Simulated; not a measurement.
All numbers below come from DFT PBE, scalar-relativistic, plane waves, PAW. Settings: cutoff 420 eV, Γ-centred meshes spaced at most about 0.3 Å⁻¹, and about 0.25 Å⁻¹ or finer for metals (2π included), Gaussian smearing. No spin polarisation in the final relaxations.

These are static total energies at zero pressure.

Two forms of In3GaAs2 were relaxed alike.

A.

```
In Ga As
1.0
     6.87035    0.00000    0.00000
    -3.43518    5.94990    0.00000
     0.00000    0.00000    4.17239
In Ga As
3 1 2
Direct
  0.00000 0.50000 0.00000
  0.50000 0.00000 0.00000
  0.50000 0.50000 0.00000
  0.00000 0.00000 0.50000
  0.33333 0.66667 0.50000
  0.66667 0.33333 0.50000
```

B.

```
In Ga As
1.0
     4.41274    0.00000    0.00000
     0.00000    4.41274    0.00000
     0.00000    0.00000    8.93645
In Ga As
3 1 2
Direct
  0.50000 0.50000 0.98815
  0.50000 0.00000 0.47303
  0.00000 0.50000 0.47303
  0.00000 0.00000 0.27921
  0.00000 0.00000 0.01158
  0.50000 0.50000 0.66773
```

Question: Which form is favoured at zero pressure, and by what margin per atom?

Answer: B is lower, by 136 meV/atom. A has space group P6/mmm (No. 191), 28.4 Å³/atom and no gap on its mesh; B has space group P4mm (No. 99), 29.0 Å³/atom and no gap. Counting As atoms around Ga and In (those within 1.25 times the shortest such distance or 1.15 times the sum of covalent radii, 1.27 where that leaves under three; a plus sign parts nearer from farther groups; the shortest distance is added where it exceeds 1.18 times the sum of covalent radii; a slash parts the counts of unlike sites), A has In 4, Ga 6 from 4.0 Å and B has In 2/1+4, Ga 1. Even the lower one lies +0.08 eV/atom against the reference forms of the elements (uncorrected), so neither is stable at this level. Both come from invented guesses. A third cell relaxed alike, in P-3m1, lies 40 meV/atom below the lower of the two.

Ga stands nearly free of neighbours here, and without spin polarisation the energy of such atoms comes out too high. Cells relaxed within their symmetry can be saddle points.

Time and hardware: 3 of the runs behind this (PBE cell relaxation; inputs of 6 atoms) needed 4.5 to 12 min of wall time each, on one thread of AMD EPYC (Zen 3). Launch command: `dft run input.yaml --threads 1 --pin off --max-ram 2560MiB --backend cpu --events-out ev --progress --plain --runs-dir out`. The hosts were shared, so the times are rough. The program was a development build.
